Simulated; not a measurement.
Theory: DFT PBE, scalar-relativistic, plane waves, PAW. All cells share a 420 eV cutoff and Γ-centred k meshes spaced at most about 0.3 Å⁻¹ (about 0.25 or finer for metals, 2π included). No spin polarisation.

All energies are static (0 K, no zero-point motion).

Compare these two cells of MgBe₂Te₃, each relaxed at this level.

A.

```
CELL_PARAMETERS angstrom
4.17016 0.00000 0.00000
-2.08508 3.61146 0.00000
0.00000 0.00000 10.11599
ATOMIC_POSITIONS crystal
Mg 0.00000 0.00000 0.50000
Be 0.33333 0.66667 0.88278
Be 0.66667 0.33333 0.11722
Te 0.33333 0.66667 0.65916
Te 0.66667 0.33333 0.34084
Te 0.00000 0.00000 0.00000
```

B.

```
CELL_PARAMETERS angstrom
3.77010 0.00000 0.00000
0.00000 3.77010 0.00000
0.00000 0.00000 11.46243
ATOMIC_POSITIONS crystal
Mg 0.50000 0.50000 0.16444
Be 0.00000 0.00000 0.85265
Be 0.50000 0.50000 0.68943
Te 0.00000 0.00000 0.64121
Te 0.00000 0.00000 0.24488
Te 0.50000 0.50000 0.90738
```

Question: Which is lower in energy, and by how much?

Answer: A is lower, by 81 meV/atom. A has space group P-3m1 (No. 164), 25.4 Å³/atom and no gap on its mesh; B has space group P4mm (No. 99), 27.2 Å³/atom and no gap. Counting Te atoms around Be and Mg (those within 1.25 times the shortest such distance or 1.15 times the sum of covalent radii; a plus sign parts nearer from farther groups; a slash parts the counts of unlike sites), A has Mg 6, Be 1+3 and B has Mg 5, Be 1+4/5. In A, around Mg lie 6 Te at 2.90 Å; Be has 1 Te at 2.26 Å and 3 Te at 2.68 Å; Te on a site of symmetry 3m is surrounded by 1 Be at 2.26 Å and 3 Mg at 2.90 Å; 1 more site not described. In B, around Mg lie 5 Te at 2.82–2.95 Å; Be on its first site has 1 Te at 2.42 Å and 4 Te at 2.74 Å; around Te on its first site lie 1 Be at 2.42 Å and 4 Be at 2.72 Å; 3 more sites not described. Both come from invented guesses. Shaken at random and relaxed again, A falls into a cell with space group Cm (No. 8), 279 meV/atom lower and the lowest form computed, so it is a saddle point or a shallow minimum.

No dispersion correction is applied, so the spacing and binding between layers, chains or molecules are poorly described (P4mm), and this can change margins and order among such cells. These runs have no spin–orbit coupling, which can matter for Te. Cells without such a test can be saddle points. Some structure types and database cells were kept out of the candidates from the start, so a known form may be missing.
